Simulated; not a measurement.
**Pressure against volume in NbAl₄Ga₂**

The cell was found from a structure generator's guess, not taken from experiment.

The calculation used DFT PBE, scalar-relativistic, plane waves, PAW. Plane waves to 420 eV, an 8×8×8 mesh through Γ for the 7-atom cell and 0.10 eV Gaussian smearing; no spin polarisation.

```
CELL_PARAMETERS angstrom
-2.81786 2.81786 3.88001
2.81786 -2.81786 3.88001
2.81786 2.81786 -3.88001
ATOMIC_POSITIONS crystal
Al 0.50000 0.50000 0.50000
Al 0.00000 0.00000 0.50000
Al 0.50000 0.00000 0.00000
Al 0.00000 0.50000 0.00000
Nb 0.50000 0.50000 0.00000
Ga 0.50000 0.00000 0.50000
Ga 0.00000 0.50000 0.50000
```

The cell was set to several volumes, with shape and atoms relaxed at each where symmetry leaves them free. Pressure is positive in compression, and energies count from the lowest row. No row has a gap on its mesh.

| row | V (Å³/atom) | P (GPa) | ΔE (meV/atom) |
| --- | --- | --- | --- |
| 1 | 15.492 | 15.93 | 93.8 |
| 2 | 16.020 | 10.93 | 49.7 |
| 3 | 16.549 | ? | ? |
| 4 | 17.077 | 3.07 | 4.9 |
| 5 | 17.605 | 0.01 | 0.0 |
| 6 | 18.133 | -2.58 | 4.4 |
| 7 | 18.661 | -4.75 | 16.6 |
| 8 | 19.365 | -7.10 | 42.8 |

**Question.** Find B = −V·ΔP/ΔV from rows 4 and 6 and from rows 1 and 2, and from the two its slope B′ and its value B0 at zero pressure.

**Answer.** Rows 4 and 6 give −(17.077 + 18.133)/2 × (-2.58 − (3.07))/(18.133 − 17.077) = 94.2 GPa at a mean pressure of 0.24 GPa. Rows 1 and 2 give −(15.492 + 16.020)/2 × (10.93 − (15.93))/(16.020 − 15.492) = 149.2 GPa at a mean pressure of 13.43 GPa. So B′ = (149.2 − 94.2)/(13.43 − (0.24)) = 4.17 and B0 = 94.2 − 4.17 × (0.24) = 93.2 GPa. A third-order Birch–Murnaghan fit to all the energies gives B0 = 93.2 GPa and B′ = 4.5.

**Question.** Estimate the pressure and energy of row 3.

**Answer.** From row 5, V0 = 17.605 × (1 + (0.01)/93.2) = 17.607 Å³/atom. Murnaghan's form P = (B0/B′)·[(V0/V)^B′ − 1] gives (93.2/4.17) × [(17.607/16.549)^4.17 − 1] = 6.59 GPa; the computed pressure is 6.67 GPa, so the estimate is off by -0.08 GPa. The work of compression from row 4, with the mean of the two pressures, gives ΔE = 4.9 + (6.59 + 3.07)/2 × (17.077 − 16.549)/160.2 × 1000 = 20.8 meV/atom (1 eV/Å³ = 160.2 GPa); the computed value is 20.9 meV/atom.

All volumes keep the k mesh of the relaxed cell. A later test with randomly moved atoms came back to the same energy, though modes that don't fit the test's cell weren't probed.

Wall-clock times with 7 atoms in the input, where recorded: PBE fixed-volume relaxation (7 runs), 13 to 21 s each; PBE cell relaxation (2 runs), 26 to 27 s each. They ran on one thread of Intel Xeon 6975P-C (Granite Rapids). Launch command: `dft run input.yaml --threads 1 --pin off --max-ram 2560MiB --backend cpu --events-out ev --progress --plain --runs-dir out`. Each time covers all that its run computed. The hosts were shared with other jobs. The program was a development build.
